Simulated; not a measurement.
# Relaxing Ca₃Se

Method: DFT PBE, scalar-relativistic, plane waves, PAW. Cutoff 420 eV, Γ-centred k mesh, Gaussian smearing, no spin polarisation in the final step.

Ca₃Se was placed on the anti-BiF3 (D0_3) structure type (Fm-3m, No. 225), with Se in place of Bi, Ca in place of F, at a guessed volume.

```xyz
4
Lattice="0.0000 3.9848 3.9848 3.9848 0.0000 3.9848 3.9848 3.9848 0.0000" Properties=species:S:1:pos:R:3 pbc="T T T"
Ca    3.9848    3.9848    3.9848
Ca    1.9924    1.9924    1.9924
Ca    5.9772    5.9772    5.9772
Se    0.0000    0.0000    0.0000
```

Cell and atoms relax at zero pressure; the relaxation can't lower the symmetry of the start.

Energies over the elements count from the elements' standard structures at the same level, with no empirical corrections.

Problem. Which crystal results?

Solution. It keeps Fm-3m (No. 225). The result has the BiF3 (D0_3) structure. Conventional cell: a = 8.101 Å. Ca on Wyckoff site b (1 atom of the primitive cell) has 8 Ca at 3.51 Å and 6 Se at 4.05 Å; Ca on Wyckoff site c (2 atoms of the primitive cell) is coordinated by 4 Ca at 3.51 Å, 4 Se at 3.51 Å and 6 Ca at 4.05 Å; around Se lie 8 Ca at 3.51 Å and 6 Ca at 4.05 Å.

```cif
data_structure
_symmetry_space_group_name_H-M 'Fm-3m'
_symmetry_Int_Tables_number 225
_cell_length_a 8.1008
_cell_length_b 8.1008
_cell_length_c 8.1008
_cell_angle_alpha 90.000
_cell_angle_beta 90.000
_cell_angle_gamma 90.000
_cell_volume 531.59
loop_
_atom_site_label
_atom_site_type_symbol
_atom_site_symmetry_multiplicity
_atom_site_Wyckoff_symbol
_atom_site_fract_x
_atom_site_fract_y
_atom_site_fract_z
_atom_site_occupancy
Ca1 Ca 4 b 0.50000 0.00000 0.00000 1
Ca2 Ca 8 c 0.25000 0.75000 0.75000 1
Se1 Se 4 a 0.00000 0.00000 0.00000 1
```

Problem. What are its volume, energy, density and gap?

Solution. The volume per atom is 33.22 Å³. The density is 2.49 g/cm³, the energy over the elements is -0.26 eV/atom and the gap on the 10×10×10 mesh is 0 eV (a metal).

The final run used a 10×10×10 mesh on its 4-atom cell and 0.10 eV smearing. For metals, differences of a few meV/atom aren't resolved. A structure relaxed within its symmetry needn't be a true minimum.

Cost: 2 runs of about 0.81 core-minutes in all, on AMD EPYC 7R43 (Zen 3) (shared hosts).